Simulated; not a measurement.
# C started on a N site next to a N vacancy in wurtzite GaN, 95 atoms, charge −1

All numbers come from an electronic-structure code (PAW, plane waves, no spin–orbit coupling) at the single k point (¼, ¼, ¼) without its symmetry partners. The atoms were relaxed with PBEsol in a fixed cell; other functionals are single points on those atoms unless said otherwise. The valence top and gap of the host come from its small cell on a dense mesh, with the band extrema sought between the mesh points, lined up by the mean potential, PBEsol gap 1.87 eV, HSE06 gap 3.19 eV. The charge correction uses an assumed dielectric constant of 9.5.

Relaxed structure:

```
CELL_PARAMETERS angstrom
9.54824 0.00000 0.00000
0.00000 11.02535 0.00000
0.00000 0.00000 10.37124
ATOMIC_POSITIONS crystal
Ga 0.16735 0.08307 0.24989
Ga 0.16679 0.08324 0.74904
Ga 0.00159 0.33335 0.25071
Ga 0.00015 0.33357 0.74876
Ga 0.50123 0.08427 0.25026
Ga 0.49980 0.08298 0.74936
Ga 0.33999 0.33686 0.23924
Ga 0.33193 0.33220 0.74789
Ga 0.16958 0.58441 0.24990
Ga 0.16680 0.58301 0.74901
Ga 0.00064 0.83438 0.25021
Ga 0.00023 0.83319 0.75000
Ga 0.83267 0.08628 0.25056
Ga 0.83323 0.08349 0.75084
Ga 0.66370 0.34405 0.25223
Ga 0.66482 0.33348 0.75243
Ga 0.50828 0.58271 0.25370
Ga 0.49993 0.58137 0.74911
Ga 0.33560 0.83155 0.25047
Ga 0.33349 0.83289 0.74984
Ga 0.83553 0.58406 0.25069
Ga 0.83387 0.58339 0.75021
Ga 0.66825 0.83380 0.25091
Ga 0.66696 0.83314 0.74983
Ga 0.00066 0.16740 0.49993
Ga 0.99973 0.16678 0.99970
Ga 0.33440 0.16677 0.49650
Ga 0.33229 0.16538 0.99890
Ga 0.17001 0.41728 0.49577
Ga 0.16444 0.41651 0.99925
Ga 0.00118 0.66684 0.49971
Ga 0.00027 0.66651 0.00033
Ga 0.66779 0.16604 0.50077
Ga 0.66539 0.16792 0.00178
Ga 0.50155 0.41717 0.49998
Ga 0.49069 0.41359 0.00938
Ga 0.33593 0.66538 0.49939
Ga 0.33385 0.66560 0.99888
Ga 0.16732 0.91703 0.49965
Ga 0.16689 0.91587 0.00003
Ga 0.83378 0.41735 0.50052
Ga 0.83203 0.41692 0.00060
Ga 0.66628 0.66516 0.49995
Ga 0.66708 0.66607 0.99836
Ga 0.50077 0.91527 0.49933
Ga 0.50025 0.91645 0.00034
Ga 0.83460 0.91717 0.50011
Ga 0.83310 0.91691 0.00046
N 0.00092 0.16685 0.18797
N 0.99991 0.16651 0.68830
N 0.33414 0.16584 0.18687
N 0.33326 0.16564 0.68562
N 0.16656 0.41798 0.18733
N 0.16659 0.41661 0.68508
N 0.00223 0.66810 0.18821
N 0.00028 0.66688 0.68824
N 0.66563 0.17223 0.18993
N 0.66685 0.16659 0.68980
N 0.49904 0.41402 0.69016
N 0.33773 0.66439 0.18565
N 0.33284 0.66678 0.69039
N 0.16848 0.91588 0.18815
N 0.16676 0.91655 0.68819
N 0.83721 0.41778 0.18796
N 0.83244 0.41627 0.68961
N 0.67128 0.66838 0.18491
N 0.66772 0.66670 0.69104
N 0.50145 0.91709 0.18858
N 0.50023 0.91632 0.68804
N 0.83394 0.91911 0.18851
N 0.83386 0.91711 0.68870
N 0.16635 0.08348 0.43775
N 0.16549 0.08220 0.93756
N 0.00110 0.33365 0.43856
N 0.99792 0.33302 0.93723
N 0.50142 0.08238 0.43825
N 0.49978 0.08311 0.93800
N 0.33579 0.33169 0.43102
N 0.32764 0.33056 0.93490
N 0.16582 0.58437 0.43763
N 0.16608 0.58288 0.93738
N 0.00065 0.83390 0.43834
N 0.99960 0.83334 0.93840
N 0.83465 0.08358 0.43857
N 0.83213 0.08396 0.93922
N 0.66931 0.33074 0.44086
N 0.66235 0.33489 0.94254
N 0.49999 0.58008 0.94027
N 0.33244 0.83473 0.43829
N 0.33367 0.83317 0.93824
N 0.83649 0.58372 0.43880
N 0.83418 0.58308 0.93816
N 0.66937 0.83460 0.43885
N 0.66661 0.83359 0.93810
C 0.50087 0.58197 0.43902
```

Chemical potentials μ are those of reference phases of the elements at zero temperature by the same functional (the usual solids, diamond for C, grey Sn, and the molecules H2, N2, O2, F2, Cl2, Br2 and S8).

| functional | E(defect) − E(host) − Σ nμ + q·E_VBM (eV) | monopole (eV) | alignment (eV) | formation energy at E_F = VBM (eV) | moment (μB) | wall time, shared host |
| --- | --- | --- | --- | --- | --- | --- |
| PBEsol | 7.71 | 0.21 | 0.05 | 7.97 | 1.0 | 6.3 s on NVIDIA GB200 (relaxation) |

Problem. Estimate the formation energy and moment that HSE06 gives on these atoms.

Solution. 8.87 eV at E_F = VBM (8.60 eV before the monopole term 0.21 eV and the alignment 0.06 eV), moment 1.0 μB.

HSE06 one-electron levels near the gap (the ten most localised at most), from the host's valence top, not corrected for the charge's images:

```tsv
level (eV)	spin	filling	atoms sharing it	element of the atom with most weight
-0.02	up	1.00	14.7	C
0.02	down	1.00	10.4	C
0.04	up	1.00	14.1	C
0.12	up	1.00	10.6	C
0.13	down	1.00	10.8	C
0.23	down	1.00	16.3	C
2.84	up	1.00	11.7	Ga
```

The charge may sit partly in a band of the host, at the cell's one k point and not at the band edge; then the formation energy is too high and the charge correction doesn't apply as it stands.

All elements are taken at their own reference at once; growth conditions shift these energies, within the limits that competing phases set.

One k point and a cell of this size can leave errors of several tenths of an eV in such numbers.

The moment of 1.0 μB in both functionals fits simple electron counting. Carbon on a nitrogen site lacks one electron, and the neighbouring vacancy, a donor, can supply it, so the neutral pair is compensated and the added electron remains unpaired. In HSE06 it occupies a spin-up level at 2.84 eV, high in the gap, with its largest weight on Ga. This suggests Ga dangling-bond character mixed with conduction states, rather than a second electron stored on carbon. Its spread over 11.7 atoms leaves open whether the electron is truly bound to the pair.

The rise in formation energy from 7.97 eV in PBEsol to 8.87 eV in HSE06 probably reflects the wider gap: with the Fermi level at the valence top, the extra electron must be lifted across most of it. That reference is also the least favourable one for a negative charge state, whose cost falls as the Fermi level rises. Whether carbon and the vacancy attract each other can't be judged without the energies of the two isolated defects.
